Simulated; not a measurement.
Structure: a 15-atom cell of Y2Lu4O9 built on the B-type structure (relaxed group C2/m), at its r2SCAN minimum. It is monoclinic, C2/m (No. 12); conventional cell a = 13.891 Å, b = 3.414 Å, c = 8.471 Å, β = 100.7°, 13.16 Å³ an atom. Around Y lie 7 O at 2.22–2.50 Å; around Lu lie 6 O at 2.15–2.40 Å; around Lu lie 7 O at 2.20–2.69 Å; around O lie 3 Lu at 2.19–2.36 Å and 2 Y at 2.45 Å; around O lie 4 Lu at 2.15–2.21 Å; around O lie 3 Y at 2.22–2.50 Å and 1 Lu at 2.23 Å; around O lie 2 Lu at 2.16 Å and 2 Y at 2.26–2.41 Å; around O lie 6 Lu at 2.40–2.69 Å.

```cif
data_structure
_symmetry_space_group_name_H-M 'P 1'
_symmetry_Int_Tables_number 1
_cell_length_a 7.1522
_cell_length_b 7.1522
_cell_length_c 8.4709
_cell_angle_alpha 100.368
_cell_angle_beta 100.368
_cell_angle_gamma 27.616
_cell_volume 197.38
loop_
_atom_site_label
_atom_site_type_symbol
_atom_site_fract_x
_atom_site_fract_y
_atom_site_fract_z
_atom_site_occupancy
Y1 Y 0.63518 0.63518 0.48611 1
Y2 Y 0.36482 0.36482 0.51389 1
Lu1 Lu 0.03170 0.03170 0.81706 1
Lu2 Lu 0.69139 0.69139 0.13536 1
Lu3 Lu 0.30861 0.30861 0.86464 1
Lu4 Lu 0.96830 0.96830 0.18294 1
O1 O 0.12656 0.12656 0.27678 1
O2 O 0.82550 0.82550 0.03241 1
O3 O 0.79008 0.79008 0.37470 1
O4 O 0.46950 0.46950 0.33915 1
O5 O 0.53050 0.53050 0.66085 1
O6 O 0.50000 0.50000 0.00000 1
O7 O 0.17450 0.17450 0.96759 1
O8 O 0.20992 0.20992 0.62530 1
O9 O 0.87344 0.87344 0.72322 1
```

4 runs of a plane-wave code on this cell differ in the functional (and in the settings that go with it). Levels are in eV from each run's valence top; v1 is the last filled band, c1 the first empty one.

Run A, mean stress +0.7 GPa (compression positive):

| point | v4 | v3 | v2 | v1 | c1 | c2 |
| --- | --- | --- | --- | --- | --- | --- |
| Γ | -0.32 | -0.26 | -0.09 | 0.00 | 6.40 | 7.14 |
| C | -0.65 | -0.50 | -0.43 | -0.24 | 7.34 | 7.64 |
| Y₂ | -0.62 | -0.50 | -0.31 | -0.24 | 6.27 | 7.44 |
| M₂ | -0.43 | -0.36 | -0.27 | -0.13 | 6.58 | 7.17 |
| D | -0.67 | -0.63 | -0.41 | -0.36 | 7.38 | 7.73 |
| A | -0.67 | -0.38 | -0.16 | -0.07 | 7.05 | 7.14 |

Run B, mean stress +3.7 GPa (compression positive):

| point | v4 | v3 | v2 | v1 | c1 | c2 |
| --- | --- | --- | --- | --- | --- | --- |
| Γ | -0.30 | -0.15 | -0.06 | 0.00 | 3.99 | 4.64 |
| C | -0.60 | -0.52 | -0.35 | -0.18 | 4.87 | 5.12 |
| Y₂ | -0.49 | -0.47 | -0.22 | -0.12 | 3.85 | 4.91 |
| M₂ | -0.41 | -0.26 | -0.15 | -0.14 | 4.16 | 4.68 |
| D | -0.67 | -0.55 | -0.32 | -0.31 | 4.91 | 5.21 |
| A | -0.54 | -0.27 | -0.14 | -0.05 | 4.56 | 4.68 |

Run C, mean stress 0.0 GPa (compression positive):

| point | v4 | v3 | v2 | v1 | c1 | c2 |
| --- | --- | --- | --- | --- | --- | --- |
| Γ | -0.31 | -0.13 | -0.06 | 0.00 | 4.52 | 5.14 |
| C | -0.60 | -0.54 | -0.35 | -0.18 | 5.32 | 5.62 |
| Y₂ | -0.48 | -0.43 | -0.20 | -0.10 | 4.34 | 5.44 |
| M₂ | -0.39 | -0.24 | -0.14 | -0.13 | 4.62 | 5.21 |
| D | -0.68 | -0.54 | -0.32 | -0.30 | 5.37 | 5.71 |
| A | -0.50 | -0.25 | -0.13 | -0.05 | 5.08 | 5.15 |

Run D, mean stress +0.7 GPa (compression positive):

| point | v4 | v3 | v2 | v1 | c1 | c2 |
| --- | --- | --- | --- | --- | --- | --- |
| Γ | -0.32 | -0.26 | -0.09 | 0.00 | 5.67 | 6.38 |
| C | -0.64 | -0.50 | -0.42 | -0.23 | 6.58 | 6.88 |
| Y₂ | -0.62 | -0.49 | -0.30 | -0.24 | 5.52 | 6.69 |
| M₂ | -0.43 | -0.36 | -0.27 | -0.13 | 5.83 | 6.42 |
| D | -0.66 | -0.62 | -0.41 | -0.35 | 6.62 | 6.98 |
| A | -0.66 | -0.38 | -0.16 | -0.07 | 6.30 | 6.39 |

Problem. Match the runs to PBE, r2SCAN, HSE06, PBE0.

Solution. A is PBE0, B is PBE, C is r2SCAN, D is HSE06. In order of the gap: PBE 3.85, r2SCAN 4.34, HSE06 5.52, PBE0 6.27 eV. The stress vanishes for r2SCAN, which relaxed the cell.

Simulation only: spin-unpolarised, and no claim that this is the phase found in nature.

Spin-orbit coupling is left out.

The program warns that its thresholds are loose for a hybrid's stress.

The meshes of the hybrids are coarse, so their gaps aren't converged to the digits shown.

Wall-clock times with 15 atoms in the input: r2SCAN single point, 23 s; PBE band structure, 80 s; PBE0 single point, 2.3 min; HSE06 single point, 2.9 min; r2SCAN relaxation, 4.9 min; PBE relaxation, 5.1 min. They ran on one NVIDIA H100 GPU, with 2 threads of AMD EPYC 7R13 (Zen 3). Each time covers all that its run computed. The hosts were shared, and the program was a development build.
